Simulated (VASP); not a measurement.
# Cu2S in VASP: relaxing the cell with several functionals, part 2 of 2

The system is Cu2S in the antifluorite structure, a generated structure that needn't be the ground state.

VASP 6.6.1, plane waves, PAW. Earlier steps stand in the parts before.

### Step 3. Relaxation with PBEsol

This run has another start. The cell comes from an earlier relaxation with PBE in another program.

INCAR reads:

```
ENCUT = 600.000000
SIGMA = 0.020000
EDIFF = 1.00e-07
EDIFFG = -5.00e-03
GGA = PS
PREC = Accurate
IBRION = 2
ISIF = 3
ISMEAR = -1
NBANDS = 21
NELM = 120
NSW = 40
LASPH = .TRUE.
LCHARG = .FALSE.
LWAVE = .FALSE.
LREAL = .FALSE.
```

KPOINTS reads:

```
KPOINTS created by Atomic Simulation Environment
0
Gamma
8 8 8
0 0 0
```

POSCAR reads:

```
S  Cu
 1.0000000000000000
    -0.0000000000000000    2.7885590624002021    2.7885590624002021
     2.7885590624002021   -0.0000000000000000    2.7885590624002021
     2.7885590624002021    2.7885590624002021   -0.0000000000000000
 S   Cu
   1   2
Cartesian
  0.0000000000000000 -0.0000000000000000  0.0000000000000000
  1.3942795312001008  1.3942795312001008  1.3942795312001008
  4.1828385936003016  4.1828385936003016  4.1828385936003016
```

Launch:

```bash
$ mpirun -np 1 vasp_std
```

The first run moved the cell so far that it was started again from its end, on a fresh basis. The second run's POSCAR:

```
S  Cu
 1.0000000000000000
    -0.0000000000000000    2.7390122781420807    2.7390122781420807
     2.7390122781420807   -0.0000000000000000    2.7390122781420807
     2.7390122781420807    2.7390122781420807    0.0000000000000000
 S   Cu
   1   2
Cartesian
  0.0000000000000000  0.0000000000000000  0.0000000000000000
  1.3695061390710404  1.3695061390710404  1.3695061390710404
  4.1085184172131211  4.1085184172131211  4.1085184172131211
```

The files below are the second run's.

Printed to the terminal (iteration lines stand in OSZICAR):

```text
POSCAR found type information on POSCAR S Cu
 POSCAR found :  2 types and       3 ions
 -----------------------------------------------------------------------------
|                                                                             |
|                                                                             |
|     You enforced a specific xc type in the INCAR file but a different       |
|     I HOPE YOU KNOW WHAT YOU ARE DOING!                                     |
|                                                                             |
 -----------------------------------------------------------------------------

 LDA part: xc-table for (Slater+PW92), standard interpolation
 POSCAR, INCAR and KPOINTS ok, starting setup
 FFT: planning ... GRIDC
 FFT: planning ... GRID_SOFT
 FFT: planning ... GRID
 WAVECAR not read
 WARNING: random wavefunctions but no delay for mixing, default for NELMDL
 entering main loop
 curvature:   0.00 expect dE= 0.000E+00 dE for cont linesearch  0.000E+00
 search vector abs. value=  0.187E-04
 bond charge predicted
 bond charge predicted
 curvature:  -0.19 expect dE=-0.339E-06 dE for cont linesearch -0.339E-06
 search vector abs. value=  0.183E-05
 reached required accuracy - stopping structural energy minimisation
```

OSZICAR:

```text
N       E                     dE             d eps       ncg     rms          rms(c)
DAV:   1     0.197403649758E+03    0.19740E+03   -0.14206E+04  1242   0.220E+03
DAV:   2     0.220955667363E+01   -0.19519E+03   -0.18628E+03  1223   0.353E+02
DAV:   3    -0.142916537421E+02   -0.16501E+02   -0.15587E+02  1520   0.118E+02
DAV:   4    -0.148569870952E+02   -0.56533E+00   -0.56227E+00  1641   0.206E+01
DAV:   5    -0.148723947328E+02   -0.15408E-01   -0.15402E-01  1598   0.297E+00    0.148E+01
DAV:   6    -0.144439833627E+02    0.42841E+00   -0.19314E+01  1426   0.109E+02    0.846E+00
DAV:   7    -0.132873614849E+02    0.11566E+01   -0.48831E+00  1456   0.619E+01    0.317E+00
DAV:   8    -0.132873728569E+02   -0.11372E-04   -0.23325E-01  1944   0.853E+00    0.133E+00
DAV:   9    -0.132731515055E+02    0.14221E-01   -0.46446E-02  1718   0.533E+00    0.147E-01
DAV:  10    -0.132733065140E+02   -0.15501E-03   -0.24902E-03  1923   0.539E-01    0.948E-02
DAV:  11    -0.132733021949E+02    0.43191E-05   -0.50823E-04  1491   0.564E-01    0.382E-02
DAV:  12    -0.132732767870E+02    0.25408E-04   -0.70826E-05  1510   0.221E-01    0.189E-02
DAV:  13    -0.132732748955E+02    0.18915E-05   -0.84349E-06  2002   0.622E-02    0.348E-03
DAV:  14    -0.132732751125E+02   -0.21704E-06   -0.12740E-06  1922   0.149E-02    0.468E-03
DAV:  15    -0.132732751074E+02    0.51214E-08   -0.37064E-08   929   0.461E-03
   1 F= -.13273275E+02 E0= -.13273199E+02  d E =-.132733E+02
       N       E                     dE             d eps       ncg     rms          rms(c)
DAV:   1    -0.132737138360E+02   -0.43872E-03   -0.63992E-03  1418   0.173E+00    0.178E-01
DAV:   2    -0.132734435703E+02    0.27027E-03   -0.36618E-03  1403   0.157E+00    0.720E-02
DAV:   3    -0.132732761334E+02    0.16744E-03   -0.68545E-04  1403   0.725E-01    0.279E-02
DAV:   4    -0.132732651141E+02    0.11019E-04   -0.25523E-05  1861   0.490E-02    0.130E-02
DAV:   5    -0.132732639952E+02    0.11190E-05   -0.40376E-06  2139   0.504E-02    0.399E-03
DAV:   6    -0.132732633400E+02    0.65518E-06   -0.12447E-06  1925   0.184E-02    0.141E-03
DAV:   7    -0.132732633071E+02    0.32921E-07   -0.11619E-07  1104   0.237E-03
   2 F= -.13273263E+02 E0= -.13273188E+02  d E =0.118003E-04
       N       E                     dE             d eps       ncg     rms          rms(c)
DAV:   1    -0.132735416200E+02   -0.27828E-03   -0.37939E-03  1413   0.134E+00    0.136E-01
DAV:   2    -0.132733790907E+02    0.16253E-03   -0.21388E-03  1398   0.120E+00    0.548E-02
DAV:   3    -0.132732828993E+02    0.96191E-04   -0.40029E-04  1398   0.553E-01    0.216E-02
DAV:   4    -0.132732761058E+02    0.67936E-05   -0.14916E-05  1872   0.393E-02    0.984E-03
DAV:   5    -0.132732750513E+02    0.10544E-05   -0.22433E-06  2122   0.365E-02    0.308E-03
DAV:   6    -0.132732747532E+02    0.29811E-06   -0.69303E-07  1865   0.130E-02    0.107E-03
DAV:   7    -0.132732747668E+02   -0.13578E-07   -0.65033E-08   811   0.186E-03
   3 F= -.13273275E+02 E0= -.13273199E+02  d E =0.340628E-06
```

Parts of OUTCAR:

```text
k-points           NKPTS =     29   k-points in BZ     NKDIM =     29   number of bands    NBANDS=     21

   NELECT =      28.0000    total number of electrons

   dimension x,y,z NGX =    32 NGY =   32 NGZ =   32
   dimension x,y,z NGXF=    64 NGYF=   64 NGZF=   64

  energy-cutoff  :      600.00
  volume of cell :       41.09
      direct lattice vectors                 reciprocal lattice vectors
    -0.000000000  2.738811100  2.738811100    -0.182560966  0.182560966  0.182560966
     2.738811100 -0.000000000  2.738811100     0.182560966 -0.182560966  0.182560966
     2.738811100  2.738811100 -0.000000000     0.182560966  0.182560966 -0.182560966

 k-points in reciprocal lattice and weights: KPOINTS created by Atomic Simulation Env
   0.00000000  0.00000000  0.00000000       0.002
   0.12500000  0.00000000  0.00000000       0.016
   0.25000000  0.00000000  0.00000000       0.016
   0.37500000  0.00000000  0.00000000       0.016
   0.50000000  0.00000000  0.00000000       0.008
   0.12500000  0.12500000  0.00000000       0.012
   0.25000000  0.12500000  0.00000000       0.047
   0.37500000  0.12500000  0.00000000       0.047
[... 21 more k-points ...]

 E-fermi :   7.8315

 k-point     1 :       0.0000    0.0000    0.0000
  band No.  band energies     occupation
      1      -7.9562      2.00000
      2       1.7429      2.00000
      3       1.7429      2.00000
      4       1.7429      2.00000
      5       3.7338      2.00000
      6       3.7338      2.00000
      7       5.3015      2.00000
      8       5.3016      2.00000
      9       5.3016      2.00000
     10       5.8019      2.00000
     11       5.8019      2.00000
     12       6.9358      2.00000
     13       7.8175      1.33477
     14       7.8175      1.33476
     15       7.8175      1.33476
     16      11.0041      0.00000
     17      11.0041      0.00000
     18      11.0041      0.00000
     19      16.9739      0.00000
     20      17.7816      0.00000
     21      17.7816      0.00000

 k-point     2 :       0.1250    0.0000    0.0000
  band No.  band energies     occupation
      1      -7.8350      2.00000
      2       1.4325      2.00000
      3       1.7785      2.00000
      4       1.7785      2.00000
      5       3.7906      2.00000
      6       3.7906      2.00000
      7       5.2079      2.00000
      8       5.2425      2.00000
      9       5.2425      2.00000
     10       5.6816      2.00000
     11       5.6816      2.00000
     12       6.6461      2.00000
     13       7.6577      1.99966
     14       7.6577      1.99966
     15       8.0214      0.00015
     16      11.0002      0.00000
     17      11.4180      0.00000
     18      11.4180      0.00000
     19      16.6492      0.00000
     20      16.6492      0.00000
     21      17.4989      0.00000

 k-point     3 :       0.2500    0.0000    0.0000
  band No.  band energies     occupation
      1      -7.5164      2.00000
      2       0.7249      2.00000
      3       1.8667      2.00000
      4       1.8667      2.00000
      5       3.9613      2.00000
      6       3.9613      2.00000
      7       4.9789      2.00000
      8       5.0666      2.00000
      9       5.0666      2.00000
     10       5.3915      2.00000
     11       5.3915      2.00000
     12       5.9208      2.00000
     13       7.4171      2.00000
     14       7.4171      2.00000
     15       8.3016      0.00000
     16      11.6956      0.00000
     17      12.1063      0.00000
     18      12.1063      0.00000
     19      16.1777      0.00000
     20      16.1777      0.00000
     21      16.9024      0.00000

[... the tables of k-points 4 to 29 left out ...]

  Total        0.0061538      0.0061538      0.0061538     -0.0000000     -0.0000000      0.0000000
  in kB        0.2399587      0.2399587      0.2399587     -0.0000000     -0.0000000      0.0000000
  external PRESSURE =       0.2399587 kB  Pullay stress =       0.0000000 kB

 POSITION                                       TOTAL-FORCE (eV/Angst)
 -----------------------------------------------------------------------------------
      0.00000     -0.00000      0.00000        -0.000000     -0.000000     -0.000000
      1.36941      1.36941      1.36941         0.000000      0.000000      0.000000
      4.10822      4.10822      4.10822        -0.000000     -0.000000     -0.000000
 -----------------------------------------------------------------------------------
    total drift:                               -0.000000     -0.000000      0.000000

  FREE ENERGIE OF THE ION-ELECTRON SYSTEM (eV)
  ---------------------------------------------------
  free  energy   TOTEN  =       -13.2732747668 eV

  energy  without entropy=      -13.2731231184  energy(sigma->0) =      -13.27319894
```

CONTCAR

```
S  Cu
   1.00000000000000
    -0.0000000000000000    2.7388111004390310    2.7388111004390310
     2.7388111004390310   -0.0000000000000000    2.7388111004390310
     2.7388111004390310    2.7388111004390310   -0.0000000000000000
  S               Cu
     1     2
Direct
     0.0000000000000000    0.0000000000000000    0.0000000000000000
     0.2500000000000000    0.2500000000000000    0.2500000000000000
     0.7500000000000000    0.7500000000000000    0.7500000000000000

  0.00000000E+00  0.00000000E+00  0.00000000E+00
  0.00000000E+00  0.00000000E+00  0.00000000E+00
  0.00000000E+00  0.00000000E+00  0.00000000E+00
```

It took 62 s on 1 MPI rank of Intel Xeon Platinum 8488C, shared host; peak memory 0.19 GiB.

Ionic steps:

```csv
step,energy change (meV/atom),largest force (eV/Å),pressure (GPa),volume (Å³/atom)
1,0.0,0.0000,-0.08,13.699
2,0.0,0.0000,0.11,13.686
3,0.0,0.0000,0.02,13.696
```

|  | before | after | change |
| --- | --- | --- | --- |
| a (Å) | 5.577 | 5.478 | -1.78 % |
| volume (Å³/atom) | 14.456 | 13.696 | -5.26 % |
| shortest distance (Å) | 2.415 | 2.372 | -1.78 % |
| space group | Fm-3m | Fm-3m | same |

### Step 4. Relaxing with LDA

INCAR, as its differences from that of step 3:

```diff
@@ -4,3 +4,3 @@
 EDIFFG = -5.00e-03
-GGA = PS
+GGA = CA
 PREC = Accurate
```

KPOINTS is that of step 3.

POSCAR is that of step 3.

The run uses the recommended LDA PAW datasets (28 valence electrons a neutral cell).

Launch:

```bash
$ mpirun -np 1 vasp_std
```

The first run moved the cell so far that it was started again from its end, on a fresh basis. The second run's POSCAR:

```
S  Cu
 1.0000000000000000
     0.0000000000000000    2.7075617041524978    2.7075617041524978
     2.7075617041524978   -0.0000000000000000    2.7075617041524978
     2.7075617041524978    2.7075617041524978    0.0000000000000000
 S   Cu
   1   2
Cartesian
  0.0000000000000000  0.0000000000000000  0.0000000000000000
  1.3537808520762489  1.3537808520762489  1.3537808520762489
  4.0613425562287464  4.0613425562287464  4.0613425562287473
```

The files below are the second run's.

Printed to the terminal (iteration lines stand in OSZICAR):

```text
POSCAR found type information on POSCAR S Cu
 POSCAR found :  2 types and       3 ions
 LDA part: xc-table for (Slater(with rela. corr.)+CA(PZ))
 , standard interpolation
 POSCAR, INCAR and KPOINTS ok, starting setup
 FFT: planning ... GRIDC
 FFT: planning ... GRID_SOFT
 FFT: planning ... GRID
 WAVECAR not read
 WARNING: random wavefunctions but no delay for mixing, default for NELMDL
 entering main loop
 curvature:   0.00 expect dE= 0.000E+00 dE for cont linesearch  0.000E+00
 search vector abs. value=  0.252E-05
 reached required accuracy - stopping structural energy minimisation
```

OSZICAR:

```text
N       E                     dE             d eps       ncg     rms          rms(c)
DAV:   1     0.196984034983E+03    0.19698E+03   -0.14301E+04  1250   0.228E+03
DAV:   2     0.215440271344E+01   -0.19483E+03   -0.18573E+03  1233   0.356E+02
DAV:   3    -0.152707877180E+02   -0.17425E+02   -0.16688E+02  1464   0.124E+02
DAV:   4    -0.159088726767E+02   -0.63808E+00   -0.63501E+00  1680   0.226E+01
DAV:   5    -0.159257374610E+02   -0.16865E-01   -0.16859E-01  1662   0.316E+00    0.143E+01
DAV:   6    -0.154084455078E+02    0.51729E+00   -0.16666E+01  1451   0.106E+02    0.822E+00
DAV:   7    -0.144342762457E+02    0.97417E+00   -0.44380E+00  1484   0.598E+01    0.361E+00
DAV:   8    -0.144281572947E+02    0.61190E-02   -0.18050E-01  1954   0.731E+00    0.131E+00
DAV:   9    -0.144136712721E+02    0.14486E-01   -0.41304E-02  1626   0.544E+00    0.111E-01
DAV:  10    -0.144137606247E+02   -0.89353E-04   -0.25908E-03  1571   0.454E-01    0.114E-01
DAV:  11    -0.144137620366E+02   -0.14119E-05   -0.13963E-04  1894   0.182E-01    0.250E-02
DAV:  12    -0.144137593945E+02    0.26421E-05   -0.61971E-06  1918   0.479E-02    0.233E-02
DAV:  13    -0.144137584568E+02    0.93770E-06   -0.74616E-06  1930   0.723E-02    0.111E-02
DAV:  14    -0.144137583160E+02    0.14074E-06   -0.13611E-06  1902   0.215E-02    0.338E-03
DAV:  15    -0.144137583064E+02    0.95970E-08   -0.45976E-08   924   0.183E-03
   1 F= -.14413758E+02 E0= -.14413683E+02  d E =-.144138E+02
```

From OUTCAR:

```text
k-points           NKPTS =     29   k-points in BZ     NKDIM =     29   number of bands    NBANDS=     21

   NELECT =      28.0000    total number of electrons

   dimension x,y,z NGX =    32 NGY =   32 NGZ =   32
   dimension x,y,z NGXF=    64 NGYF=   64 NGZF=   64

  energy-cutoff  :      600.00
  volume of cell :       39.70
      direct lattice vectors                 reciprocal lattice vectors
     0.000000000  2.707561704  2.707561704    -0.184667998  0.184667998  0.184667998
     2.707561704  0.000000000  2.707561704     0.184667998 -0.184667998  0.184667998
     2.707561704  2.707561704  0.000000000     0.184667998  0.184667998 -0.184667998

 k-points in reciprocal lattice and weights: KPOINTS created by Atomic Simulation Env
   0.00000000  0.00000000  0.00000000       0.002
   0.12500000  0.00000000  0.00000000       0.016
   0.25000000  0.00000000  0.00000000       0.016
   0.37500000  0.00000000  0.00000000       0.016
   0.50000000  0.00000000  0.00000000       0.008
   0.12500000  0.12500000  0.00000000       0.012
   0.25000000  0.12500000  0.00000000       0.047
   0.37500000  0.12500000  0.00000000       0.047
[... 21 more k-points ...]

 E-fermi :   8.2381

 k-point     1 :       0.0000    0.0000    0.0000
  band No.  band energies     occupation
      1      -7.7533      2.00000
      2       1.8911      2.00000
      3       1.8911      2.00000
      4       1.8911      2.00000
      5       3.8567      2.00000
      6       3.8567      2.00000
      7       5.5062      2.00000
      8       5.5062      2.00000
      9       5.5062      2.00000
     10       6.0366      2.00000
     11       6.0366      2.00000
     12       7.4376      2.00000
     13       8.2242      1.33422
     14       8.2242      1.33422
     15       8.2242      1.33422
     16      11.3490      0.00000
     17      11.3490      0.00000
     18      11.3490      0.00000
     19      17.6072      0.00000
     20      18.3127      0.00000
     21      18.3127      0.00000

 k-point     2 :       0.1250    0.0000    0.0000
  band No.  band energies     occupation
      1      -7.6245      2.00000
      2       1.5939      2.00000
      3       1.9308      2.00000
      4       1.9308      2.00000
      5       3.9166      2.00000
      6       3.9166      2.00000
      7       5.4091      2.00000
      8       5.4443      2.00000
      9       5.4443      2.00000
     10       5.9093      2.00000
     11       5.9093      2.00000
     12       7.0368      2.00000
     13       8.0507      1.99983
     14       8.0507      1.99983
     15       8.4765      0.00001
     16      11.3909      0.00000
     17      11.7814      0.00000
     18      11.7814      0.00000
     19      17.1526      0.00000
     20      17.1526      0.00000
     21      18.0889      0.00000

 k-point     3 :       0.2500    0.0000    0.0000
  band No.  band energies     occupation
      1      -7.2848      2.00000
      2       0.9022      2.00000
      3       2.0300      2.00000
      4       2.0300      2.00000
      5       4.0963      2.00000
      6       4.0963      2.00000
      7       5.1713      2.00000
      8       5.2593      2.00000
      9       5.2594      2.00000
     10       5.6026      2.00000
     11       5.6026      2.00000
     12       6.1930      2.00000
     13       7.7918      2.00000
     14       7.7918      2.00000
     15       8.7612      0.00000
     16      12.1677      0.00000
     17      12.4942      0.00000
     18      12.4942      0.00000
     19      16.6739      0.00000
     20      16.6739      0.00000
     21      17.4657      0.00000

[... the tables of k-points 4 to 29 left out ...]

  Total       -0.0072316     -0.0072316     -0.0072316      0.0000000     -0.0000000     -0.0000000
  in kB       -0.2918632     -0.2918632     -0.2918632      0.0000000     -0.0000000     -0.0000000
  external PRESSURE =      -0.2918632 kB  Pullay stress =       0.0000000 kB

 POSITION                                       TOTAL-FORCE (eV/Angst)
 -----------------------------------------------------------------------------------
      0.00000      0.00000      0.00000        -0.000000      0.000000     -0.000000
      1.35378      1.35378      1.35378         0.000000      0.000000      0.000000
      4.06134      4.06134      4.06134         0.000000     -0.000000     -0.000000
 -----------------------------------------------------------------------------------
    total drift:                               -0.000000     -0.000000      0.000000

  FREE ENERGIE OF THE ION-ELECTRON SYSTEM (eV)
  ---------------------------------------------------
  free  energy   TOTEN  =       -14.4137583064 eV

  energy  without entropy=      -14.4136080131  energy(sigma->0) =      -14.41368316
```

CONTCAR

```
S  Cu
   1.00000000000000
     0.0000000000000000    2.7075617041524978    2.7075617041524978
     2.7075617041524978    0.0000000000000000    2.7075617041524978
     2.7075617041524978    2.7075617041524978    0.0000000000000000
  S               Cu
     1     2
Direct
     0.0000000000000000    0.0000000000000000    0.0000000000000000
     0.2500000000000000    0.2500000000000000    0.2500000000000000
     0.7500000000000000    0.7500000000000000    0.7500000000000000

  0.00000000E+00  0.00000000E+00  0.00000000E+00
  0.00000000E+00  0.00000000E+00  0.00000000E+00
  0.00000000E+00  0.00000000E+00  0.00000000E+00
```

Wall time 19 s (1 MPI rank of Intel Xeon Platinum 8488C, shared host); peak memory 0.16 GiB.

```
                       before   after   change
                a (Å)   5.577   5.415  -2.90 %
     volume (Å³/atom)  14.456  13.233  -8.46 %
shortest distance (Å)   2.415   2.345  -2.90 %
          space group   Fm-3m   Fm-3m     same
```

### Step 5. The relaxed cells

What follows sums up all 2 parts.

| level | a (Å) | volume (Å³/atom) | space group |
| --- | --- | --- | --- |
| PBE | 5.582 | 14.493 | Fm-3m |
| PBEsol | 5.478 | 13.696 | Fm-3m |
| LDA | 5.415 | 13.233 | Fm-3m |

**Reading.** The PBE run changed the volume by +2.0 % from its own start of 14.21 Å³/atom. The volume spreads over 9.5 %, from LDA to PBE. LDA's volume lies 8.7 % below PBE's.
